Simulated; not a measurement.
## Relaxing LiOs₂

Theory: DFT PBE, scalar-relativistic, plane waves, PAW. Cutoff 420 eV, Γ-centred k mesh, Gaussian smearing, no spin polarisation in the final step.

A relaxed cell is given with its space group left out.

```xyz
3
Lattice="4.4141 0.0000 0.0000 -2.2070 3.8227 0.0000 0.0000 0.0000 2.5520" Properties=species:S:1:pos:R:3 pbc="T T T"
Li    0.0000    0.0000    0.0000
Os    0.0000    2.5485    1.2760
Os    2.2070    1.2742    1.2760
```

The zero of energy is the elements' standard structures at the same level; no fitted shifts are applied.

**Question.** What space group does it have?

**Answer.** P6/mmm (No. 191). Conventional cell: a = 4.414 Å, c = 2.552 Å. Li has 2 Li at 2.55 Å and 12 Os at 2.85 Å; Os has 5 Os at 2.55 Å and 6 Li at 2.85 Å.

**Question.** How far does it lie from the elements in energy?

**Answer.** 0.49 eV/atom.

**Question.** Is it a metal?

**Answer.** Yes, bands cross the Fermi level on the 12×12×18 mesh.

The final run used a 12×12×18 mesh on its 3-atom cell and 0.10 eV smearing. For metals, differences of a few meV/atom aren't resolved. Spin–orbit coupling is left out. The cell came from a trial start, so LiOs₂ may not exist in this structure.

Cost: 6 runs of about 8.6 core-minutes in all, on Arm Neoverse V2 (shared hosts).